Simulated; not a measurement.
# Relaxing phosphorus (omega (AlB2-type))

These are results of DFT, revPBE, plane waves (420 eV) with PAW, scalar-relativistic, not measurements. (PAW data from PBE, frozen cores regenerated.)

k-point mesh 8×8×12, Fermi-Dirac smearing 0.1 eV, no spin polarisation. Cell and atoms relax.

Starting structure:

```yaml
crystal:
  lattice:
    - [4.4144220315, 0.0, 0.0]
    - [-2.2072110158, 3.8230016223, 0.0]
    - [0.0, 0.0, 2.7060407053]
  atoms:
    - { symbol: P, position: [0.0, 0.0, 0.0] }
    - { symbol: P, position: [0.3333333333, 0.6666666667, 0.5] }
    - { symbol: P, position: [0.6666666667, 0.3333333333, 0.5] }
hamiltonian:
  xc: revpbe
  pseudopotentials:
    kind: paw
    paw:
      P: "pseudopotentials/P.paw"
basis:
  ecutwfc: 420
  fft_grid_basis: typed
kpoints:
  mp_grid: { grid: [8, 8, 12], shift: [0, 0, 0] }
magnetization:
  spin_polarized: false
scf:
  occupations: { method: fermi_dirac, width: 0.1 }
relax:
  max_steps: 60
  f_tol: 0.01
  cell: {}
```

Task: The pressure at the start is -3.7 GPa. By how much does the volume change?

Result: From 15.22 to 14.55 Å³ per atom, -4.4 %. The final cell has a = 4.472 Å, c = 2.519 Å (c/a = 0.563).

Task: How much energy does the relaxation gain?

Result: 33.7 meV per atom.

Time and hardware: the revPBE relaxation behind this (3 atoms in its input) took 8.5 s (wall time) on 2 threads of Arm Neoverse V1. The host was shared, so the time is rough. The program was a development build.
